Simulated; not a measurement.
**AlGa3N4: the band gap up the ladder of functionals**

One table from this session's results is given with a row withheld; the runs are named, their logs left out.

Program: an electronic-structure code. PAW datasets, plane waves. All values are calculated for a non-magnetic cell, which may be hypothetical.

## The cell

The cell was relaxed beforehand with r2SCAN.

Space group Cm (No. 8), monoclinic; conventional cell a = 11.646 Å, b = 3.164 Å, c = 5.477 Å, β = 118.0°, 11.13 Å³ an atom. Near Al stand 4 N at 1.89–1.90 Å; near Ga stand 4 N at 1.93–1.95 Å; near N stand 1 Al at 1.90 Å and 3 Ga at 1.94 Å; near N stand 1 Al at 1.89 Å and 3 Ga at 1.95 Å; near Ga stand 4 N at 1.94–1.96 Å.

Structure file:

Space group Cm (No. 8). a = 11.646 Å, b = 3.164 Å, c = 5.477 Å, α = 90.00°, β = 118.05°, γ = 90.00°
| atom | site | symmetry | x | y | z |
| --- | --- | --- | --- | --- | --- |
| Al | 2a | m | 0.9988 | 0.0000 | 0.6655 |
| Ga | 2a | m | 0.7486 | 0.0000 | 0.0810 |
| N | 2a | m | 0.6838 | 0.5000 | 0.8498 |
| N | 2a | m | 0.9386 | 0.0000 | 0.2784 |
| Ga | 2a | m | 0.9994 | 0.5000 | 0.1664 |
| Ga | 2a | m | 0.7507 | 0.5000 | 0.5847 |
| N | 2a | m | 0.6886 | 0.0000 | 0.3558 |
| N | 2a | m | 0.9415 | 0.5000 | 0.7683 |

The first run:

input.yaml reads:

```yaml
crystal:
  lattice:
    - [5.8232026347, -1.5818272581, -0.0113167255]
    - [5.8232026347, 1.5818272581, -0.0113167255]
    - [-2.5658801536, 0.0, 4.8386792226]
  atoms:
    - { symbol: Al, position: [1.0011642285, 1.0011642285, 0.3344694744] }
    - { symbol: Ga, position: [0.251405713, 0.251405713, 0.9190230502] }
    - { symbol: "N", position: [0.8161678647, 0.8161678647, 0.1502025291] }
    - { symbol: "N", position: [0.0614091034, 0.0614091034, 0.7216263032] }
    - { symbol: Ga, position: [0.5005890611, 0.5005890611, 0.833554302] }
    - { symbol: Ga, position: [0.7493173549, 0.7493173549, 0.4152968489] }
    - { symbol: "N", position: [0.3114026622, 0.3114026622, 0.6441608885] }
    - { symbol: "N", position: [0.5585440121, 0.5585440121, 0.2316666037] }
kpoints:
  mp_grid: { grid: [8, 8, 6] }
  band_path:
    path:
      - [[0.0, 0.0, 0.0], [-0.2736835964154, 0.2736835964154, -2.003548847414e-17]]
      - [[0.2736835964154, 0.7263164035846, 1.853118634447e-16], [0.5, 0.5, 1.853118634447e-16], [0.0, 0.0, 0.0], [0.5, 0.5, -0.5], [0.2500029698148, 0.7499970301852, -0.5]]
      - [[-0.2500029698148, 0.2500029698148, -0.5], [7.465170911305e-20, 5.717108061579e-21, -0.5], [0.0, 0.0, 0.0]]
      - [[1.388571312462e-17, 0.5, -0.5], [0.0, 0.0, 0.0], [-2.901737130689e-17, 0.5, 7.128137081484e-17]]
    npoints: 10
hamiltonian:
  xc: pbe
scf:
  occupations: { method: fermi_dirac, width: 0.02 }
  n_extra_bands: 6
output:
  forces: true
  stress: true
  eigenvalues: true
  write_density: true
  write_potential: true
  elf: true
  volumetric_format: npy
```

The run is started by

```sh
> dft run input.yaml --threads 4 --pin off --max-ram 6451MiB --backend cpu --events-out ev --progress --plain --runs-dir out
```

Steps of the session up to this table: PBE bands along the symmetry lines; Single point with r2SCAN; Single point with HSE06; PBE+SOC; Single point with PBE0.

One table of the session follows, with a row left open; its other results are not shown here.

```
  level  gap (eV)
    PBE      2.44
 r2SCAN         ?
  HSE06      3.73
PBE+SOC      2.44
   PBE0      4.43
```

**Question.** Estimate the row for r2SCAN.

As computed: gap (eV): 2.90. In the column «gap (eV)» it lies between PBE+SOC (2.44) and HSE06 (3.73).

Meshes: PBE 8×8×6, r2SCAN 8×8×6, HSE06 6×6×4, PBE+SOC 8×8×6, PBE0 6×6×4

In words: The gap runs from 2.44 eV (PBE+SOC) to 4.43 eV (PBE0). PBE reaches 65 % of the HSE06 value, and r2SCAN 78 %. PBE0 lies 0.70 eV above HSE06, which differs from it by screening the long-range exchange.

Limits of these values: Warnings in the runs' records: stress scf threshold loose, stress exchange threshold loose.

Time and hardware: 5 timed runs behind this (inputs of 8 atoms) needed 11 s to 3.3 min of wall time each (median 65 s), on 4 threads of Arm Neoverse V2. Of these: PBE band structure, 11 s; r2SCAN single point, 19 s; HSE06 single point, 3.2 min; PBE0 single point, 3.3 min. Each time covers all that its run computed. The hosts were shared with other jobs. The program was a development build.
